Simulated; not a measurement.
input.yaml

```yaml
crystal:
  lattice:
    - [2.2879948557, 0.0, 0.0]
    - [0.0, 2.2879948557, 0.0]
    - [0.0, 0.0, 2.2879948557]
  atoms:
    - { symbol: Fe, position: [0.0, 0.0, 0.0] }
hamiltonian:
  xc: rpbe
  pseudopotentials:
    kind: paw
    paw:
      Fe: "pseudopotentials/Fe.paw"
basis:
  ecutwfc: 420
  fft_grid_basis: typed
kpoints:
  mp_grid: { grid: [15, 15, 15], shift: [0, 0, 0] }
magnetization:
  spin_polarized: false
scf:
  occupations: { method: fermi_dirac, width: 0.1 }
  lower_state_search: "off"
output:
  stress: true
  write_density: true
  write_potential: true
  elf: true
  volumetric_format: npy
```

Output

```
Engine: dft, x86_64-unknown-linux-gnu
Pseudopotentials: kind: paw
Pseudopotential: Fe, paw, valence charge 16, recommended cutoff 420 eV (normal) 
Functional definition: RPBE
  parameter kappa = 0.804
  parameter beta = 0.06672455060314922
  exchange = rpbe_x(kappa = kappa, mu = beta*pi^2/3)
  correlation = pbe_c(beta = beta)
Crystal: 1 atoms, lattice volume = 11.977 Å³
Basis set: ecut = 420 eV, 251 PW (Γ)
Bands: 12, of which v1, the nominal top of the filled ones, is band 8 counted from 1 (7 counted from 0)
Symmetry: 48 space group operations
Space group: Pm-3m (ITA 221), of the structure as read, at distance tolerance 2.3e-5 Å
k-points: 120 of 3375
Non-local potential: Fe, projectors of the file, l = 0: 3, l = 1: 2, l = 2: 3, l = 3: 1
PAW form: soft (Blöchl's): semilocal exchange-correlation on the pseudo side does not see the compensation charge
PAW frozen core: Fe, regenerated for the run's functional, and the local potential with it (the file was generated under x = pbe(κ = 0.804, μ = 0.2195149727645171), c = pbe(β = 0.06672455060314922))
PAW one-centre angular grid: Fe, 590 points (default); XC on 64 Gauss nodes
Initial density: superposition of atomic densities (neutral atoms: chi_scale 0, normalization atom), corrected by the library's trained network
Initial wavefunctions: pseudopotential atomic-orbital guess
Functional: x = rpbe, c = pbe(β = 0.06672455060314922)
SCF iter   1: F=—  HF=-4484.134353 eV  |F-HF|=—  |Δ(HF+E_count)|=         —  Δρ=2.94e-3  dr2=7.76e-4  ethr=1.77e-3  ⟨swp⟩=4.5  Hψ=7176  notcnv=0
SCF iter   2: F=—  HF=-4484.134380 eV  |F-HF|=—  |Δ(HF+E_count)|=   2.68e-5  Δρ=2.02e-3  dr2=3.99e-4  ethr=4.85e-6  ⟨swp⟩=2.3  Hψ=2998  notcnv=0
SCF iter   3: F=—  HF=-4484.134447 eV  |F-HF|=—  |Δ(HF+E_count)|=   6.69e-5  Δρ=1.82e-4  dr2=2.00e-6  ethr=2.49e-6  ⟨swp⟩=2.1  Hψ=1868  notcnv=0
SCF iter   4: F=—  HF=-4484.134444 eV  |F-HF|=—  |Δ(HF+E_count)|=   3.11e-6  Δρ=7.60e-5  dr2=4.40e-7  ethr=1.25e-8  ⟨swp⟩=2.1  Hψ=2418  notcnv=0
iter 5 did not close the SCF: its close was put off for the readings that it lacked (scf_convergence_deferred on its scf_iter line)
SCF iter   5: F=-4484.134443 eV  HF=-4484.134443 eV  |F-HF|=1.55e-10  |Δ(HF+E_count)|=   1.10e-7  Δρ=8.12e-6  dr2=3.16e-9  ethr=2.75e-9  ⟨swp⟩=2.4  Hψ=1901  notcnv=0
SCF iter   6: F=-4484.134443 eV  HF=-4484.134443 eV  |F-HF|=6.18e-10  |Δ(HF+E_count)|=   1.04e-9  Δρ=5.69e-6  dr2=2.13e-9  ethr=1.97e-11  ⟨swp⟩=4.7  Hψ=7693  notcnv=0
SCF 1 converged in 6 iterations: F = -4484.134443 eV  dr2 = 2.13e-9
SCF converged after 6 iterations
Free energy (F): -4484.134443 eV
Harris-Foulkes:  -4484.134443 eV  (|F-HF|=6.18e-10)
Internal energy: -4484.054724 eV  (E = F + TS)
E sigma→0 (E₀):  -4484.094584 eV
Entropy (-TS):   -0.079719 eV (-79.719 meV/atom)
Fermi energy:    17.704103 eV
--- Per-component energies (eV) ---
  E_band       = -228.183196
  E_kinetic    = 354.212940
  E_local      = -2212.555072  (includes V_loc(G=0)·N_el)
  E_nonlocal   = 217.039910
  E_hartree    = 932.337337
  E_xc         = -118.006671
  E_vxc        = -151.768103  (∫ρ·V_xc dr)
  E_paw        = -1371.376037  (= ΣΔE_a)
  E_vpaw       = -299.791187  (= ΣTr[D̂ρ^β])
  E_aug_tail   = 0.000831  (compensation charges beyond the density's cutoff)
  E_ewald      = -2285.659842
  E_core_change = -0.048119  (= ΣΔE_core)
  E_smearing   = -0.079719  (= −TS)
  E_closure    = 0.000000  (closes the sum)
  Σ components = -4484.134443   (vs F -4484.134443, Δ=0.00e0)
--- Stress (GPa, compression-positive) ---
       -0.014577       0.000000       0.000000
        0.000000      -0.014577       0.000000
        0.000000       0.000000      -0.014577
  P = ⅓ Tr σ = -0.0146 GPa (-0.146 kbar)
--- Band table (eV; the first three rows and the last of 120) ---
  k-point 0: bands = ["-69.5336", "-35.1967", "-35.1967", "-35.1967", "9.4795", "14.0326", "14.0326", "18.6543", "18.6543", "18.6543", "37.8413", "37.8413"]
  k-point 1: bands = ["-69.5300", "-35.2228", "-35.1945", "-35.1945", "9.6212", "14.0580", "14.1150", "18.5800", "18.5800", "18.6602", "36.2376", "38.0419"]
  k-point 2: bands = ["-69.5196", "-35.2964", "-35.1882", "-35.1882", "10.0352", "14.1305", "14.3537", "18.3745", "18.3745", "18.6767", "33.5506", "38.6275"]
  k-point 119: bands = ["-69.2933", "-35.6359", "-35.6351", "-35.6351", "14.3494", "14.4111", "14.4111", "19.6761", "19.6761", "29.8529", "30.5570", "30.9305"]
```

Command:

```sh
dft run input.yaml --threads 2 --pin off --max-ram 5120MiB --backend cpu --events-out ev --progress --plain --runs-dir out
```

On 2 threads of Intel(R) Xeon(R) Platinum 8375C CPU @ 2.90GHz (Ice Lake) (shared host) this took about 0.73 s of wall time and 1.2 s of CPU time.
